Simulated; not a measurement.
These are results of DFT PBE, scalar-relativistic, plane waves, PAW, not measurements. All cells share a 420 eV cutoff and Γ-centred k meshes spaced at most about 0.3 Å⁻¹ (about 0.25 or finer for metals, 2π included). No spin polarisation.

Each guess is relaxed in cell and atoms at zero pressure, on a coarse mesh first where it starts far from rest and then on a converged one. The steps can't lower the symmetry of the start, but it can rise. Energies are static (0 K, no zero-point motion).

Two unrelaxed guesses for Sb₅O:

A.

```
Sb O
1.0
     4.47386    0.00000    0.00000
    -2.23693    3.87447    0.00000
     0.00000    0.00000    6.27053
Sb O
5 1
Direct
  0.00000 0.00000 0.28911
  0.00000 0.00000 0.71089
  0.50000 0.00000 0.00000
  0.00000 0.50000 0.00000
  0.50000 0.50000 0.00000
  0.00000 0.00000 0.50000
```

B.

```
Sb O
1.0
    -3.78737    3.78737    3.08871
     3.78737   -3.78737    3.08871
     3.78737    3.78737   -3.08871
Sb O
5 1
Direct
  0.50000 0.50000 0.00000
  0.50000 0.84486 0.34486
  0.50000 0.15514 0.65514
  0.84486 0.50000 0.34486
  0.15514 0.50000 0.65514
  0.00000 0.00000 0.00000
```

Question: Do they relax into the same structure? If not, which is lower?

Answer: No. B ends lower, by 94 meV/atom. A: P6/mmm at 18.1 Å³/atom → P6/mmm at 39.4 Å³/atom; B: I4/mmm at 29.5 Å³/atom → I4/mmm at 31.3 Å³/atom. Counting Sb atoms around O (those within 1.25 times the shortest such distance or 1.15 times the sum of covalent radii), the end of A and the end of B both have O 2. End of A. Conventional cell: a = 6.120 Å, c = 7.291 Å. Sb on a site of symmetry 6mm has 1 O at 2.00 Å and 7 Sb at 3.29–3.47 Å; around Sb on a site of symmetry mmm lie 4 Sb at 3.06 Å and 4 Sb at 3.47 Å; around O lie 2 Sb at 2.00 Å. End of B. Conventional cell: a = 9.536 Å, c = 4.128 Å. Sb on a site of symmetry 4/mmm has 2 O at 2.06 Å and 4 Sb at 3.09 Å; Sb on a site of symmetry m2m has 5 Sb at 3.09–3.14 Å, 1 Sb at 3.35 Å and 2 O at 3.72 Å; around O lie 2 Sb at 2.06 Å and 8 Sb at 3.72 Å.

Ends held by symmetry can be saddle points. Even the lowest of the cells shown lies +0.08 eV/atom against the elements. Spin–orbit coupling, which can matter for Sb, is left out. Some structure types and database cells were kept out of the candidates from the start, so a known form may be missing.
